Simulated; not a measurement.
Relaxed sheet of AlBiCl2 (a trial structure of the chair type), cell area A = 18.702 Å²:

```
Al Bi Cl
1.0
     4.64711    0.00000    0.00000
    -2.32356    4.02452    0.00000
     0.00000    0.00000   35.05333
Al Bi Cl
1 1 2
Direct
  0.33333 0.66667 0.46719
  0.66667 0.33333 0.44648
  0.33333 0.66667 0.52792
  0.66667 0.33333 0.37649
```

Level of theory: DFT PBE+D3(BJ), scalar-relativistic, plane waves, PAW. Plane waves to 420 eV, a k mesh through Γ of 9×9×1 on the computed 4-atom cell and Gaussian smearing (0.02 eV); no spin polarisation. The sheet is isolated along c (Coulomb cut-off).

Under biaxial strain, atoms relaxed, stress positive in compression; ΔE is the free energy at this smearing, of which the stress is the derivative:

```csv
strain (%),σxx (N/m),σyy (N/m),ΔE (meV/cell),thickness (Å)
-2,0.758,0.758,17.18,5.348
+2,-0.618,-0.618,14.88,5.274
```

Q: Which in-plane elastic constants follow from the stresses?

A: With εxx = εyy = ε the tension along x is (C11 + C12)ε. The central difference gives C11 + C12 = (0.758 − (-0.618))/0.04 = 34.4 N/m and C22 + C12 = 34.4 N/m. The layer modulus for a change of area, (C11 + C22 + 2C12)/4, is 17.2 N/m.

Q: Do the energies agree?

A: The second difference [ΔE(−ε) + ΔE(+ε)]/(A·ε²) = (17.18 + 14.88) meV/(18.702 Å² × 0.0004) × 16.02 N/m per eV/Å² = 68.7 N/m should equal C11 + C22 + 2C12 = 68.8 N/m; they differ by 0.2 %, so the two routes agree. The stress in compression and in tension differ in size because of the third-order constants.

Q: The unstrained thickness between the outer atoms is 5.308 Å. How does it respond?

A: d ln t/dε = (5.274 − 5.348)/(5.308 × 0.04) = -0.35: the sheet thins as it is stretched, as its bonds turn towards the plane.

Wall times with 4 atoms in the input, where recorded: PBE+D3(BJ) cell relaxation, 50 s; PBE+D3(BJ) relaxation (5 runs), 59 to 85 s each. They ran on one thread (processor not recorded). Each time covers all that its run computed. The program was a development build.
